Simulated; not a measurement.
## CsCl-type ThSi

The computed numbers are results of r²SCAN, scalar-relativistic (no spin polarisation) in a plane-wave PAW code at 500 eV, Γ-centred 10×10×10 mesh, 0.05 eV Gaussian smearing; PAW files: the program's generated set soft_2.

```xyz
2
Lattice="3.6379 0.0000 0.0000 0.0000 3.6379 0.0000 0.0000 0.0000 3.6379" Properties=species:S:1:pos:R:3 pbc="T T T"
Th    0.0000    0.0000    0.0000
Si    1.8190    1.8190    1.8190
```

This is a trial structure; measured cells of the compound in the Crystallography Open Database are in space group Pnma.

The run above is the reference. The same cell was run again with other input settings; several of them aren't fit for production, so the rows show the settings' effect and aren't properties of the material.

| keys changed | outcome | ΔE (meV/atom) | P (GPa) | gap on the mesh (eV) | cell moment (μB) | largest force component (eV/Å) | SCF iterations | rough core-seconds | new warnings |
| --- | --- | --- | --- | --- | --- | --- | --- | --- | --- |
| none (reference) | converged | 0.0 | 0.0 | metal | – | 0.000 | – | – | – |
| kpoints.mp_grid.shift: [0.5, 0.5, 0.5] | converged | 9.1 | 0.1 | metal | – | 0.000 | 9 | 5 | – |
| hamiltonian.xc: "r2scan" → "rpbe"; accuracy: "low"; scf.occupations.method: "gaussian" → "methfessel_paxton"; scf.occupations.width: 0.05 → 0.001 | converged | – | 1.0 | metal | – | 0.000 | 6 | 5 | – |
| hamiltonian.hubbard: {"sites": [{"species": "Th", "l": "f", "u_eff": 5.0}], "double_counting": "fll"} | converged | – | 4.8 | metal | – | 0.000 | 8 | 9 | filled band counts differ across k points |
| scf.algorithm: "density_mixing"; kpoints.mp_grid.shift: [0.5, 0.5, 0.5] | converged | 9.1 | 0.1 | metal | – | 0.000 | 9 | 6 | – |
| hamiltonian.hubbard: {"sites": [{"species": "Th", "l": "f", "u_eff": 8.0}], "double_counting": "amf"} | converged | – | 0.2 | metal | – | 0.000 | 70 | 40 | filled band counts differ across k points |
| crystal.symmetry: {"detect": false} | converged | 0.0 | 0.0 | metal | – | 0.000 | 8 | 90 | – |
| scf.mixing.algorithm: "broyden"; scf.mixing.beta: 0.1 | converged | 0.0 | 0.0 | metal | – | 0.000 | 11 | 8 | – |

ΔE is the energy with the smearing extrapolated to zero. It is left out where the change alters the Hamiltonian or the spin treatment. The varied runs start from atomic densities (corrected by the program's trained start where that serves), with the default search for lower states unless a row changes it.

(1) What happens with these changes: hamiltonian.hubbard: {"sites": [{"species": "Th", "l": "f", "u_eff": 4.0}], "double_counting": "fll"}; hamiltonian.pseudopotentials: {"kind": "paw", "source": "jth"}?

Answer:

(1) outcome refused, SCF iterations 0, rough core-seconds 0.1.

1 further run (cut off, refused for memory, with changed atoms or starts, or in doubt) is left out.

Of the reference: Scalar-relativistic only: spin–orbit splittings of the heavy atoms' levels are missing. A displaced or strained copy of the relaxed cell lay 7.4 meV/atom lower, so the structure isn't a true minimum at this level.

Hardware for the timed runs behind this: 2 threads of Arm Neoverse V1. The hosts were shared with other jobs. The program was a development build.
